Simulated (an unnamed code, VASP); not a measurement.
# Ta3Si: VASP beside the unnamed code

```xyz
8
Lattice="2.7721 1.6005 5.6042 -2.7721 1.6005 5.6042 0.0000 -3.2009 5.6042" Properties=species:S:1:pos:R:3 pbc="T T T"
Ta   -0.8660   -1.6547    7.3383
Ta    1.8661    0.0774    7.3383
Ta   -1.0000    1.5774    7.3383
Ta    0.8660    1.6547    9.4744
Ta   -1.8661   -0.0774    9.4744
Ta    1.0000   -1.5774    9.4744
Si    0.0000    0.0000    5.5815
Si    0.0000    0.0000   11.2312
```

Alike in both runs: functional PBE; k mesh 6 × 6 × 6; occupations gaussian, width 0.1 eV; no spin polarisation.

The unnamed code relaxed the structure, and its values are those at the end. VASP's run is a single point on that final structure, the one shown.

|  | VASP | unnamed code |
| --- | --- | --- |
| version | VASP 6.6.1 | unnamed code |
| potentials or method | VASP PAW PBE potentials, release 64 (Ta_pv, Si) | scalar-relativistic, plane waves, PAW |
| plane-wave cutoff (eV) | 520 | 420 |
| valence electrons in the cell | 74 | 86 |

|  | VASP | unnamed code | unnamed code less VASP |
| --- | --- | --- | --- |
| gap on the k mesh at the Fermi level (eV) | none | none | - |
| pressure (GPa) | 0.0 | -0.1 | -0.07 |
| rms of the force components (eV/Å) | 0.015 | 0.011 | -0.0043 |

A gap of «none» marks a metal or a gap that the smearing closes. With one functional, cell and mesh, what is left measures potentials, basis and numerics. The two sets of potentials don't hold the same shells in valence.

The runs have no spin-orbit coupling, so splittings on Ta are missing.
